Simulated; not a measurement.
CrN:

```
CELL_PARAMETERS angstrom
2.60648 0.00000 0.00000
0.00000 2.60648 0.00000
0.00000 0.00000 2.60648
ATOMIC_POSITIONS crystal
Cr 0.00000 0.00000 0.00000
N 0.50000 0.50000 0.50000
```

The cell comes from a database or a generator and needn't be the stable form of this composition.

Base run:

* Program: an electronic-structure code
* Functional: PBE
* Potentials or basis: built-in PAW
* Cutoff: 420 eV
* Density cutoff: 1680 eV
* k mesh: 10 × 10 × 10
* Occupations: fermi-dirac, width 0.05 eV
* Spin: collinear spin, ferromagnetic start
* Starting moments: [3.0, 0.0] μB
* Hubbard terms: Cr d U = 5 eV

Its results: band gap on the k mesh none (metal or under the smearing width); pressure 28.8 GPa; net moment 3.00 μB per cell; site moments Cr +3.26; N -0.74 μB.

**Question.** The run is repeated on the same cell with these changes: hubbard terms from Cr d U = 5 eV to Cr d U = 3 eV. What comes out?

**Answer.** Band gap on the k mesh none (metal or under the smearing width); pressure 20.3 GPa; net moment 3.00 μB per cell; site moments Cr +3.09; N -0.56 μB.

Caveats: the magnetic or orbital state may not be the lowest; a cell with one magnetic atom can't hold antiferromagnetic order, which such compounds often take; the pressure on the cell as given is tens of GPa (some runs).

Not every run made on this cell is shown here.

Cost: of two timed runs behind this (PBE+U band structure; inputs of 2 atoms), the shorter took 5.1 s of wall time and the longer 20 s, on 2 threads of Arm Neoverse N1. Launch command: `dft run input.yaml --threads 2 --pin off --max-ram 5632MiB --backend cpu --events-out ev --progress --plain --runs-dir out`. The hosts were shared, and the program was a development build.
